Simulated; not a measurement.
## What a trial cell of Cs2P3 relaxes into

These are results of an electronic-structure code, DFT PBE, scalar-relativistic, plane waves, PAW, not measurements. Cutoff 420 eV, Γ-centred k mesh, Gaussian smearing, no spin polarisation in the final step.

The start puts Cs2P3 on the sites of a reported Ga3Ni2 cell (P-3m1, No. 164), with Cs in place of Ni, P in place of Ga, at a guessed volume.

```xyz
5
Lattice="5.4907 0.0000 0.0000 -2.7453 4.7551 0.0000 0.0000 0.0000 6.6295" Properties=species:S:1:pos:R:3 pbc="T T T"
Cs    0.0000    3.1700    0.9149
Cs    2.7453    1.5850    5.7146
P     0.0000    0.0000    0.0000
P     0.0000    3.1700    4.1434
P     2.7453    1.5850    2.4861
```

Steps on the 6×6×4 mesh (5 atoms). 12 of 26 steps are shown, and the free energy counts from the last. Trial steps that were taken back and renewals of the plane-wave basis can be among the rows.

| step | ΔF (meV/atom) | V (Å³/atom) | P (GPa) | largest force component (eV/Å) |
| --- | --- | --- | --- | --- |
| 1 | 981.3 | 34.62 | 0.77 | 0.510 |
| 3 | 896.6 | 35.72 | 0.06 | 0.310 |
| 6 | 712.4 | 35.35 | 0.34 | 0.157 |
| 8 | 585.0 | 34.78 | 0.57 | 0.034 |
| 10 | 483.7 | 33.77 | 1.10 | 0.115 |
| 12 | 399.8 | 33.93 | 0.57 | 0.203 |
| 15 | 326.2 | 30.19 | 0.71 | 0.976 |
| 17 | 272.4 | 29.08 | 0.16 | 0.584 |
| 19 | 79.8 | 28.90 | 3.14 | 0.057 |
| 21 | 19.0 | 29.60 | 1.33 | 0.039 |
| 24 | 1.5 | 30.11 | -0.15 | 0.186 |
| 26 | 0.0 | 30.15 | 0.02 | 0.024 |

A final relaxation ran on a 12×12×4 mesh. The relaxed crystal, P-3m1 (No. 164):

Space group P-3m1 (No. 164). a = 3.786 Å, b = 3.786 Å, c = 12.355 Å, α = 90.00°, β = 90.00°, γ = 120.00°
```json
{"atom": "Cs", "site": "2d", "symmetry": "3m.", "x": "0.3333", "y": "0.6667", "z": "0.2166"}
{"atom": "P", "site": "1a", "symmetry": "-3m.", "x": "0.0000", "y": "0.0000", "z": "0.0000"}
{"atom": "P", "site": "2d", "symmetry": "3m.", "x": "0.3333", "y": "0.6667", "z": "0.5383"}
```

```
Volume per atom          : 30.67 Å³
Density                  : 3.88 g/cm³
Energy over the elements : 0.17 eV/atom
Gap on the 12×12×4 mesh  : 0 eV (a metal)
```

The zero of energy is the elements' standard structures at the same level; no fitted shifts are applied.

The final run used a 12×12×4 mesh on its 5-atom cell and 0.10 eV smearing. For metals, differences of a few meV/atom aren't resolved.

A structure relaxed within its symmetry needn't be a true minimum.

Cost: 3 runs of about 5 core-minutes in all, on Arm Neoverse V1 (shared hosts).